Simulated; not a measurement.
MgI2 as a 1T monolayer, relaxed with r2SCAN. The sheet's in-plane cell has a = 4.189 Å, b = 4.189 Å (γ = 120.0°), and its outermost atoms lie 3.33 Å apart along the normal. Around Mg lie 6 I at 2.94 Å; around I lie 3 Mg at 2.94 Å.

```yaml
crystal:
  lattice:
    - [4.18881, 0.00000, 0.00000]
    - [-2.09440, 3.62761, 0.00000]
    - [0.00000, 0.00000, 30.41472]
  atoms:
    - { symbol: Mg, position: [0.00000, 0.00000, 0.29591] }
    - { symbol: I, position: [0.33333, 0.66667, 0.35066] }
    - { symbol: I, position: [0.66667, 0.33333, 0.24116] }
```
Periodic in the plane only; c spans the vacuum.

4 runs of the program on this cell differ in the functional (and in the settings that go with it). Levels are in eV from each run's valence top; v1 is the last filled band, c1 the first empty one.

Run A, mean stress 0.0 N/m (compression positive):

| point | v2 | v1 | c1 | c2 |
| --- | --- | --- | --- | --- |
| Γ | 0.00 | 0.00 | 4.89 | 5.63 |
| M | -0.66 | -0.43 | 4.30 | 6.19 |
| K | -0.71 | -0.71 | 5.13 | 7.22 |

Run B, mean stress -0.2 N/m (compression positive):

| point | v2 | v1 | c1 | c2 |
| --- | --- | --- | --- | --- |
| Γ | 0.00 | 0.00 | 5.75 | 6.59 |
| M | -0.71 | -0.46 | 5.34 | 7.20 |
| K | -0.77 | -0.77 | 6.22 | 8.28 |

Run C, mean stress -0.2 N/m (compression positive):

| point | v2 | v1 | c1 | c2 |
| --- | --- | --- | --- | --- |
| Γ | 0.00 | 0.00 | 5.06 | 5.90 |
| M | -0.69 | -0.45 | 4.63 | 6.50 |
| K | -0.75 | -0.75 | 5.50 | 7.56 |

Run D, mean stress +0.3 N/m (compression positive):

| point | v2 | v1 | c1 | c2 |
| --- | --- | --- | --- | --- |
| Γ | 0.00 | 0.00 | 4.04 | 4.92 |
| M | -0.64 | -0.42 | 3.67 | 5.52 |
| K | -0.69 | -0.69 | 4.49 | 6.55 |

Question: Match the runs to PBE, r2SCAN, HSE06, PBE0.

Answer: A is r2SCAN, B is PBE0, C is HSE06, D is PBE. In order of the gap: PBE 3.67, r2SCAN 4.30, HSE06 4.63, PBE0 5.34 eV.

Simulation only: spin-unpolarised, and no claim that this is the phase found in nature.

No spin-orbit coupling is included; it can move band edges with weight on the heavy atoms by tenths of an eV.

The stress of a hybrid is loosely converged in these runs.

The meshes of the hybrids are coarse, so their gaps aren't converged to the digits shown.

Wall time of the runs with 3 atoms in the input: PBE band structure, 10 s on 2 threads; PBE relaxation, 16 s on one NVIDIA H100 GPU, with 2 threads; r2SCAN relaxation, 16 s on one NVIDIA H100 GPU, with 2 threads; r2SCAN single point, 19 s on 2 threads; PBE0 single point, 36 s on one NVIDIA H100 GPU, with 2 threads; HSE06 single point, 42 s on one NVIDIA H100 GPU, with 2 threads. They ran on 2 threads of AMD EPYC 7R13 (Zen 3), plus one NVIDIA H100 GPU for 4 of the runs. Each time covers all that its run computed. The hosts were shared with other jobs. The program was a development build.
